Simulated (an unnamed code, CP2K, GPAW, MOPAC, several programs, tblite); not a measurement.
**Cu2Te (antifluorite) from semi-empirical methods to plane-wave DFT**

Cu2Te (antifluorite), relaxed with r2SCAN in the unnamed code, was computed with several methods. The symmetry is Fm-3m (No. 225, cubic); conventional cell a = 6.119 Å, 19.09 Å³ an atom. Te is surrounded by 8 Cu at 2.65 Å; Cu is surrounded by 4 Te at 2.65 Å. Simulation only: spin-unpolarised, and no claim that this is the phase found in nature.

```cif
data_structure
_symmetry_space_group_name_H-M 'Fm-3m'
_symmetry_Int_Tables_number 225
_cell_length_a 6.1191
_cell_length_b 6.1191
_cell_length_c 6.1191
_cell_angle_alpha 90.000
_cell_angle_beta 90.000
_cell_angle_gamma 90.000
_cell_volume 229.12
loop_
_atom_site_label
_atom_site_type_symbol
_atom_site_symmetry_multiplicity
_atom_site_Wyckoff_symbol
_atom_site_fract_x
_atom_site_fract_y
_atom_site_fract_z
_atom_site_occupancy
Te1 Te 4 a 0.00000 0.00000 0.00000 1
Cu1 Cu 8 c 0.25000 0.75000 0.75000 1
```

Gaps and times are for a single point on this cell; volume and bulk modulus come from each method's own relaxation or energy curve at fixed shape. Times are rough, from shared hosts (Arm Neoverse V2), and each method has its own mesh and cell size. PM7 (MOPAC) and PM6 (MOPAC): levels, charges or heat of formation failed a check of plausibility, so no values are given. PM6 (MOPAC), PM7 (MOPAC), GFN1-xTB (tblite), GFN2-xTB (tblite) treat a cluster of cells at its zone centre, which samples few k points: where these miss a band edge, the gap comes out too large for that reason alone. Gaps from k meshes are read at a limited set of points (mesh, symmetry points, PBE's band edges), so each method's own least gap may be somewhat smaller. xTB and the PM methods were fitted mostly to molecules, and can miss a solid's gap by electronvolts. Minimal bases can be far off for gaps. d marks a direct gap, i an indirect one (no mark: not told apart), a dash a value that wasn't computed or didn't pass its checks.

| method | kind | gap (eV) | own volume (Å³/atom) | bulk modulus (GPa) | atoms computed | processor time |
| --- | --- | --- | --- | --- | --- | --- |
| light PBE (260 eV and a coarse mesh) | light plane-wave | 0 | – | – | 3 | 1 s |
| PBE | semilocal | overlap 0.06 | 19.63 | 70 | 3 | 2.8 s |
| PBE/single zeta (GPAW) | small basis | overlap 0.76 | – | – | 3 | – |
| GFN1-xTB (tblite) | tight binding | 3.40 | 19.46 | 98 | 96 | – |
| GFN2-xTB (tblite) | tight binding | 2.28 | 20.64 | 55 | 96 | – |
| r2SCAN | semilocal | 0.27 d | 19.09 | 78 | 3 | 8.9 s |
| PBE/SZV (CP2K) | small basis | 0.10 d | – | – | 3 | – |
| PM7 (MOPAC) | semi-empirical | – | – | – | 96 | – |
| PBE/DZVP (CP2K) | small basis | 0 | 20.22 | 68 | 3 | – |
| PM6 (MOPAC) | semi-empirical | – | – | – | 96 | – |

Against r2SCAN (0.27 eV) and with closed or daggered gaps left aside, the nearest gap at the points sampled is that of PBE/SZV (CP2K) (-0.17 eV) and the farthest that of GFN1-xTB (tblite) (+3.13 eV). r2SCAN is only a yardstick of convenience: semilocal gaps usually lie below measured ones, which GLLB-SC and hybrids aim to mend.

Volumes against r2SCAN's: PBE +2.8 %, GFN1-xTB (tblite) +1.9 %, GFN2-xTB (tblite) +8.1 %, PBE/DZVP (CP2K) +5.9 %.

With PBE the bands overlap or touch, or nearly. Semilocal functionals can close a real gap, so this doesn't show a metal; small gaps of other methods may in turn close between the points read or with spin-orbit coupling, and the solid may be a semimetal.

Spin-orbit coupling is left out, which matters wherever the heavy atoms make up the band edges.
